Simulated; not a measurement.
## Relaxing LaSi in the FeB-type structure

**The experiment.** The Crystallography Open Database holds a cell as deposited of orthorhombic LaSi (space group Pnma), temperature not stated (1967): axes, shortest first, 3.990, 6.020, 8.380 Å, 25.16 Å³/atom.

The computed numbers are results of r²SCAN, scalar-relativistic (no spin polarisation) in a plane-wave PAW code at 500 eV, 4×8×6 k-mesh, Gaussian smearing of 0.05 eV. The datasets are the program's generated set soft_2.

The start was a prototype's sites filled with these elements; the Crystallography Open Database holds the compound in this structure.

Starting cell, 1 % over the database's volume:

```
CELL_PARAMETERS angstrom
8.01100 0.00000 0.00000
0.00000 4.29489 0.00000
0.00000 0.00000 5.90875
ATOMIC_POSITIONS crystal
La 0.82000 0.25000 0.12500
La 0.32000 0.25000 0.37500
La 0.18000 0.75000 0.87500
La 0.68000 0.75000 0.62500
Si 0.12500 0.25000 0.69000
Si 0.62500 0.25000 0.81000
Si 0.87500 0.75000 0.31000
Si 0.37500 0.75000 0.19000
```

The runs in order:

```tsv
run	level	k-mesh	kind	V (Å³/atom)	P (GPa)	E − E(final) (meV/atom)	gap on the mesh (eV)
1	PBE, 420 eV	4×6×4	cell and atoms relaxed	25.65	0.0	–	metal
2	r²SCAN	4×8×6	shape and atoms relaxed, volume fixed	25.65	0.6	0.4	metal
3	r²SCAN	4×8×6	shape and atoms relaxed, volume fixed	25.75	0.3	0.1	metal
4	r²SCAN	4×8×6	shape and atoms relaxed, volume fixed	25.86	0.0	0.0	metal
```

Cell and atoms are those of this level's equilibrium.

The final structure (symmetry read at 0.01 Å). The structure is orthorhombic, space group Pnma (No. 62). Conventional cell: a = 8.494 Å, b = 4.010 Å, c = 6.074 Å, α = 90.00°, β = 90.00°, γ = 90.00°. La (site symmetry m) has 7 Si at 3.16 to 3.31 Å as nearest neighbours. Around Si (site symmetry m) lie 2 Si at 2.51 Å. (Shells end 15 % past the nearest neighbour.)

| atom | site | symmetry | x | y | z |
| --- | --- | --- | --- | --- | --- |
| La | 4c | .m. | 0.8200 | 0.2500 | 0.1134 |
| Si | 4c | .m. | 0.9669 | 0.2500 | 0.6159 |

At the final geometry the gap, band path included, is zero (metallic). The equation of state gives B0 = 71 GPa and B0′ = 4.1. Against the elements' standard states, run alike and uncorrected, the formation energy is -0.79 eV/atom. The runs in the table took roughly 4 core-minutes.

**Against experiment.** r²SCAN gives 4.010, 6.074, 8.494 Å and 25.86 Å³/atom, +2.8 % in volume (+0.9 % in length) from the database's cell. The axes miss by +0.5 %, +0.9 %, +1.4 %. The static lattice lacks zero-point motion and thermal expansion, roughly 0.7 to 1.7 % in volume at 300 K (room temperature assumed) by Grüneisen's rule, γ·3k_BT/(B0·V0) with γ of 1 to 2.5, so this level's own overestimate is larger than the figure, nearer 3.5 to 4.5 %.

Spin–orbit coupling, which matters for such heavy elements, is left out.
